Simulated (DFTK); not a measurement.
# TePt (Pm-3m) in DFTK: reference runs

How does TePt come out in PBE? The cell is run as given.

All numbers are computed with DFTK 0.8.2; they aren't measurements. Logs are shortened: lines on timing, memory, paths and dates and some standing lists are left out, and cuts for length are marked.

### 1 The structure

The structure is cubic, space group Pm-3m (No. 221). The conventional cell has a = 3.559 Å, b = 3.559 Å, c = 3.559 Å, α = 90.00°, β = 90.00°, γ = 90.00°. Pt (site symmetry m-3m) is surrounded by 8 Te at 3.08 Å. Te (site symmetry m-3m) has 8 Pt at 3.08 Å as nearest neighbours.

Measurements of this composition are mostly on another form, of space group No. 166.

### 2 Single point, PBE

The input, run.jl:

```julia
using DFTK
using PseudoPotentialData
using Unitful, UnitfulAtomic
using LinearAlgebra, Printf
include("save.jl")
disable_threading()

# lattice vectors are the columns
lattice = austrip(1u"Å") * [    3.55919028            0.0            0.0;
                      0.0     3.55919028            0.0;
                      0.0            0.0     3.55919028]
symbols   = [:Pt, :Te]
positions = [[0.0, 0.0, 0.0],
             [0.5, 0.5, 0.5]]
pseudopotentials = PseudoFamily("dojo.nc.sr.pbe.v0_4_1.standard.upf")
elements = Dict(s => ElementPsp(s, pseudopotentials) for s in unique(symbols))
atoms    = [elements[s] for s in symbols]

build_model(lattice, positions; symmetries=true) =
    model_DFT(lattice, atoms, positions;
              functionals=PBE(),
              temperature=austrip(0.05u"eV"),
              smearing=Smearing.FermiDirac(),
              symmetries)
Ecut  = 42.0  # hartree
kgrid = [8, 8, 8]
tol   = 1e-6
to_GPa = ustrip(uconvert(u"GPa", 1u"hartree/bohr^3"))

model = build_model(lattice, positions)
basis = PlaneWaveBasis(model; Ecut, kgrid)
display(basis)
scfres = self_consistent_field(basis;
                               tol,
                               nbandsalg=AdaptiveBands(model; n_bands_converge=22))
display(scfres.energies)
@printf "Fermi level: %.6f eV\n" ustrip(auconvert(u"eV", something(scfres.εF, NaN)))
forces = compute_forces_cart(scfres)
println("Forces (eV/Å)")
for (s, f) in zip(symbols, forces)
    @printf "%-3s %12.6f %12.6f %12.6f\n" s ustrip.(auconvert.(u"eV/Å", f))...
end
stress = compute_stresses_cart(scfres)
println("Stress (GPa)")
display(round.(stress * to_GPa; digits=4))
println("Levels at the first k-point (eV): ", round.(ustrip.(auconvert.(u"eV", scfres.eigenvalues[1][1:scfres.n_bands_converge])); digits=4))
save_scf!(scfres; forces, stress)
```

Potentials or basis: dojo.nc.sr.pbe.v0_4_1.standard.upf (PBE).

Started as:

```
$ julia --threads=1 run.jl  # save.jl only writes the numbers to a file and isn't shown; printed stress counts tension as positive; times include loading and compiling
```

Standard output:

```text
PlaneWaveBasis discretization:

    Ecut                 : 42.0 Ha
    fft_size             : (45, 45, 45), 91125 total points
    kgrid                : MonkhorstPack([8, 8, 8])
    num.   red. kpoints  : 512
    num. irred. kpoints  : 35

    Discretized Model(gga_x_pbe+gga_c_pbe, 3D):
        lattice (in Bohr)    : [6.72589   , 0         , 0         ]
                               [0         , 6.72589   , 0         ]
                               [0         , 0         , 6.72589   ]
        unit cell volume     : 304.26 Bohr³

        atoms                : PtTe
        pseudopot. family    : PseudoFamily("dojo.nc.sr.pbe.v0_4_1.standard.upf")

        num. electrons       : 34
        spin polarization    : none
        temperature          : 0.0018375 Ha
        smearing             : DFTK.Smearing.FermiDirac()

        terms                : Kinetic()
                               AtomicLocal()
                               AtomicNonlocal()
                               Ewald(nothing)
                               PspCorrection()
                               Hartree()
                               Xc(gga_x_pbe, gga_c_pbe)
                               Entropy()
n     Energy            log10(ΔE)   log10(Δρ)   Diag   Δtime
---   ---------------   ---------   ---------   ----   ------
  1   -235.4222457057                   -1.00    6.4    12.3s
  2   -235.4295478524       -2.14       -1.31    1.0    4.56s
  3   -235.4321251291       -2.59       -2.18    2.1    5.45s
  4   -235.4321435117       -4.74       -2.52    2.1    5.98s
  5   -235.4321476494       -5.38       -3.26    1.7    4.76s
  6   -235.4321479816       -6.48       -3.69    3.0    6.47s
  7   -235.4321480125       -7.51       -4.21    1.3    5.40s
  8   -235.4321480149       -8.62       -4.88    1.9    5.43s
  9   -235.4321480150       -9.99       -5.40    2.4    6.88s
 10   -235.4321480150      -11.21       -6.04    1.7    4.75s
Energy breakdown (in Ha):
    Kinetic             94.4215981
    AtomicLocal         -156.6643586
    AtomicNonlocal      -21.6503521
    Ewald               -156.6741454
    PspCorrection       7.0696778
    Hartree             46.4392490
    Xc                  -48.3735531
    Entropy             -0.0002636

    total               -235.432148014967
Fermi level: 9.697756 eV
Forces (eV/Å)
Pt      0.000000     0.000000     0.000000
Te      0.000000     0.000000     0.000000
Stress (GPa)
3×3 StaticArraysCore.SMatrix{3, 3, Float64, 9} with indices SOneTo(3)×SOneTo(3):
 9.6222  0.0     0.0
 0.0     9.6222  0.0
 0.0     0.0     9.6222
Levels at the first k-point (eV): [-88.4089, -42.5686, -42.5686, -42.5686, -28.2923, -28.2923, -28.2649, -28.2649, -28.2649, -4.0007, 6.0562, 6.0562, 7.5139, 7.5139, 7.5139, 8.4811, 8.4811, 8.4811, 9.5935, 16.4358, 16.4358, 22.263]
```

It took 2.1 min on 1 thread of Intel Xeon 6975P-C (Granite Rapids), shared host; peak memory 2 GiB.

What came out:

```
Free energy            : -6406.4351 eV
Pressure               : -9.6 GPa
Band gap on the k mesh : none (metal or under the smearing width)
```

Levels at points of the mesh, in eV from the Fermi level:
```
              k point  band 15  band 16  band 17  band 18  band 19  band 20
   (0.00, 0.00, 0.00)    -2.18    -1.22    -1.22    -1.22    -0.10     6.74
  (-0.50, 0.00, 0.00)    -2.12    -1.47     1.95     1.95     4.22     4.80
 (-0.50, -0.50, 0.00)    -2.72    -1.93    -1.49    -0.36     0.59     7.97
(-0.50, -0.50, -0.50)    -1.45     0.89     0.89     0.89     1.41     1.41
```

Spin-orbit coupling is left out, which matters for the levels of Pt, Te.
